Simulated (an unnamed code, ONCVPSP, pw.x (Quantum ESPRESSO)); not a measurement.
**Cr (Z = 24): does the ONCV potential hold in the solid?**

```json
{
 "Element": "chromium (Cr)",
 "Generator": "ONCVPSP 4.0.1.1 (patched build)",
 "Type": "optimised norm-conserving Vanderbilt (ONCV)",
 "Functional": "LDA (Perdew-Wang 92)",
 "Relativity": "scalar-relativistic",
 "Frozen core": "[Ne]",
 "Valence charge": "14",
 "Reference configuration": "3s2 3p6 3d5 4s1",
 "Partial waves": "3s+4s: rc 1.40 bohr, ncon 3, nbas 8, qcut 9.4 1/bohr, 2 projectors; 3p: rc 1.20 bohr, ncon 5, nbas 10, qcut 14 1/bohr, 2 projectors, debl 2 Ha; 3d: rc 2.15 bohr, ncon 5, nbas 8, qcut 7.6 1/bohr, 2 projectors, debl 0.8 Ha",
 "Local potential": "polynomial inside 0.85 bohr (lpopt 5, dvloc0 0 Ha)",
 "Core correction": "none"
}
```

Crystal test: fcc Cr in pw.x 7.5, no spin, 16³ k-points, Fermi–Dirac smearing 0.01 Ry, cutoffs 160/640 Ry. The reference is all-electron LAPW (unnamed code) with the same functional, mesh and smearing; V0 and B0 come from Birch–Murnaghan fits to the pressures at five volumes. Errors are pseudo minus all-electron; Δ is the rms difference of the E(V) curves that follow from these fits, minima aligned, over ±6 % about the mean V0. Mesh and smearing are coarse, so the numbers serve the comparison and aren't converged zero-temperature values; the lattice is a test structure that the element need not adopt. Spin polarisation and strong correlation are left out, which matters for this element.

All-electron: a0 = 3.548 Å (V0 = 11.17 Å³/atom), B0 = 272.9 GPa.

Q: How far does the potential miss the all-electron equation of state?

A: mean pressure error (GPa): +1.47; a0 (Å): 3.554; a0 error (%): +0.18; B0 error (%): +0.9; Δ (meV/atom): 3.6. Atomic configuration tests: 1 of 4 tests not solved or not reliable.

```csv
V (Å³/atom),P all-electron (GPa),P pseudo (GPa)
10.641,14.48,16.37
10.921,6.33,8.00
11.201,-0.86,0.60
11.481,-7.19,-5.93
11.761,-12.76,-11.69
```

Q: At the middle volume, how do free energy and pressure move when the wave cutoff is lowered (ecutrho kept at four times it)?

A:

```json
{"cutoff (Ry)": "72", "shift of F (meV/atom)": "+742.6", "shift of P (GPa)": "-14.12"}
{"cutoff (Ry)": "96", "shift of F (meV/atom)": "+263.8", "shift of P (GPa)": "-13.24"}
{"cutoff (Ry)": "128", "shift of F (meV/atom)": "+27.9", "shift of P (GPa)": "-2.71"}
```

The run at the middle volume (145 k-points, 8 iterations) took about 22 s on one core of a shared host (AMD EPYC 9R45 96-Core Processor, 96 threads, 376 GiB, load 28).
